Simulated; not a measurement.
**Candidate structures of AsP**

Method: DFT, PBE, all-electron LAPW, scalar-relativistic.

Each cell is taken as listed (from a database or a relaxation; residual pressures are under 0.6 GPa and forces under 0.08 eV/Å), on meshes of about 0.2 Å⁻¹ spacing; energies are extrapolated to zero smearing, with no zero-point or thermal terms. Other structures, the observed one among them, may be missing from this set and lie lower. No run is spin-polarised.

(1) Order the structures by energy per atom, lowest first, and give the differences.
A.
```cif
data_structure
_symmetry_space_group_name_H-M 'F-43m'
_symmetry_Int_Tables_number 216
_cell_length_a 5.8445
_cell_length_b 5.8445
_cell_length_c 5.8445
_cell_angle_alpha 90.000
_cell_angle_beta 90.000
_cell_angle_gamma 90.000
_cell_volume 199.64
loop_
_atom_site_label
_atom_site_type_symbol
_atom_site_symmetry_multiplicity
_atom_site_Wyckoff_symbol
_atom_site_fract_x
_atom_site_fract_y
_atom_site_fract_z
_atom_site_occupancy
As1 As 4 a 0.00000 0.00000 0.00000 1
P1 P 4 d 0.25000 0.25000 0.75000 1
```
(zincblende type, relaxed by us; 12×12×12 mesh on the primitive cell, smearing 0.05 eV, P = 0.0 GPa)
B.
Space group P6_3mc (No. 186). a = 4.442 Å, b = 4.442 Å, c = 5.460 Å, α = 90.00°, β = 90.00°, γ = 120.00°
| atom | site | symmetry | x | y | z |
| --- | --- | --- | --- | --- | --- |
| As | 2b | 3m. | 0.3333 | 0.6667 | 0.9718 |
| P | 2b | 3m. | 0.3333 | 0.6667 | 0.4042 |
(wurtzite type, relaxed by us; 12×12×7 mesh on the primitive cell, smearing 0.05 eV, P = 0.0 GPa)

Answers

(1) B (0 meV/atom), A (193 meV/atom).

Of two timed runs behind this (inputs of 2 to 4 atoms), the shorter took 43 s of wall time and the longer 2.7 min, on one thread (processor not recorded). The program was a development build.
